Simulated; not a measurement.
The calculation used DFT PBE, scalar-relativistic, plane waves, PAW. Settings: cutoff 420 eV, Γ-centred meshes spaced at most about 0.3 Å⁻¹, and about 0.25 Å⁻¹ or finer for metals (2π included), Gaussian smearing. No spin polarisation.

These are static total energies at zero pressure.

Question: Which of these relaxed structures of Mo4N is the lowest in energy?
A.

```cif
data_structure
_symmetry_space_group_name_H-M 'P-43m'
_symmetry_Int_Tables_number 215
_cell_length_a 4.2094
_cell_length_b 4.2094
_cell_length_c 4.2094
_cell_angle_alpha 90.000
_cell_angle_beta 90.000
_cell_angle_gamma 90.000
_cell_volume 74.59
loop_
_atom_site_label
_atom_site_type_symbol
_atom_site_symmetry_multiplicity
_atom_site_Wyckoff_symbol
_atom_site_fract_x
_atom_site_fract_y
_atom_site_fract_z
_atom_site_occupancy
Mo1 Mo 4 e 0.23605 0.23605 0.23605 1
N1 N 1 b 0.50000 0.50000 0.50000 1
```

B.

```cif
data_structure
_symmetry_space_group_name_H-M 'Pm-3m'
_symmetry_Int_Tables_number 221
_cell_length_a 4.1162
_cell_length_b 4.1162
_cell_length_c 4.1162
_cell_angle_alpha 90.000
_cell_angle_beta 90.000
_cell_angle_gamma 90.000
_cell_volume 69.74
loop_
_atom_site_label
_atom_site_type_symbol
_atom_site_symmetry_multiplicity
_atom_site_Wyckoff_symbol
_atom_site_fract_x
_atom_site_fract_y
_atom_site_fract_z
_atom_site_occupancy
Mo1 Mo 3 d 0.50000 0.00000 0.00000 1
Mo2 Mo 1 b 0.50000 0.50000 0.50000 1
N1 N 1 a 0.00000 0.00000 0.00000 1
```

Answer: B. The other, A, lies 0.40 eV/atom higher. Forms: B Pm-3m; A P-43m. Counting Mo atoms around N (those within 1.25 times the shortest such distance or 1.15 times the sum of covalent radii): B has N 6; A has N 4. Both come from invented guesses.

Cells relaxed within their symmetry can be saddle points. Some structure types and database cells were kept out of the candidates from the start, so a known form may be missing.
